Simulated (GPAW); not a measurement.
**SnGe: single point with PBE**

The system is SnGe.

```
CELL_PARAMETERS angstrom
0.00000 2.90110 2.90110
2.90110 0.00000 2.90110
2.90110 2.90110 0.00000
ATOMIC_POSITIONS crystal
Sn 0.50000 0.50000 0.50000
Ge 0.00000 0.00000 0.00000
```

The cell was built by a generator and needn't be a form met in nature.

```json
{"Program": "GPAW 26.7.0", "Task": "single point", "Functional": "PBE", "Potentials or basis": "GPAW PAW data sets (gpaw-data 1.2.1)", "Cutoff": "600 eV", "Basis": "pw", "k mesh": "8 × 8 × 8", "Occupations": "fermi-dirac, width 0.05 eV", "Spin": "no spin polarisation", "Maxiter": "150"}
```

The pressure is -0.3 GPa. The band gap on the k mesh is none (metal or under the smearing width).

Levels at points of the mesh, in eV from the Fermi level:
```
           k point  band 6  band 7  band 8  band 9  band 10  band 11  band 12  band 13
(0.00, 0.00, 0.00)  -11.48   -0.76    0.31    0.31     0.31     6.11     6.11     6.11
(0.50, 0.50, 0.00)   -8.26   -4.84   -4.56   -2.18    -2.18     3.18     8.63     8.63
(0.50, 0.50, 0.50)   -8.66   -7.81    1.06    1.06     1.71     1.71     2.09     3.23
```

It took 14 s on 1 thread of Arm Neoverse V2, with other jobs on the host, peak memory 0.16 GiB.
